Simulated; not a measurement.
AlBH: reading a single point

```yaml
crystal:
  lattice:
    - [2.96232, 0.05137, -0.12941]
    - [1.36960, -6.17534, 0.05136]
    - [0.12539, 0.05178, -2.65056]
  atoms:
    - { symbol: H, position: [0.93105, 0.17835, 0.75414] }
    - { symbol: H, position: [0.07381, 0.82549, 0.23636] }
    - { symbol: Al, position: [0.30272, 0.39570, 0.28591] }
    - { symbol: Al, position: [0.72454, 0.59614, 0.69387] }
    - { symbol: B, position: [0.46364, 0.07968, 0.22473] }
    - { symbol: B, position: [0.53917, 0.92440, 0.73267] }
```

The numbers come from plane-wave PAW DFT: r2SCAN, no spin polarisation, 500 eV, 6×3×7 (shifted by 0, 0.5, 0 steps) k points, fermi-dirac occupations (width 0.0478 eV). Nothing was relaxed.

Where is the largest force?

The largest is on Al4: 5.65 eV/Å, components (-0.96, -4.75, -2.90). It makes 30° with the line to a nearest neighbour, B6 at 2.04 Å, pointing towards it.

Is it stable against the elements?

1.33 eV an atom against the elements' usual phases (free molecules for gases, crystals otherwise, with no correction for O₂ or N₂), so at this geometry it isn't bound against them. Relaxing would lower it.

Metal or insulator?

It is a metal, with about 1.6 states/eV a cell as the mean within 0.25 eV of the Fermi level, mostly B p (49 %), Al p (23 %) and H s (14 %).

What does the stress say?

The pressure is 39.8 GPa (compression positive), so with the atoms held at these fractions the cell would first expand; the forces are large, so a full relaxation may end otherwise. The principal stresses 25.7, 27.3, 66.4 GPa differ, so its shape would change too.

Origin: a known structure type with other elements, at an estimated volume, so it need not be a known compound. Caveats: the k mesh is coarse if the cell is a metal; atoms or cell far from equilibrium.

The run behind this (6 atoms in its input) took 15 s of wall time on one thread (processor not recorded). The program was a development build.
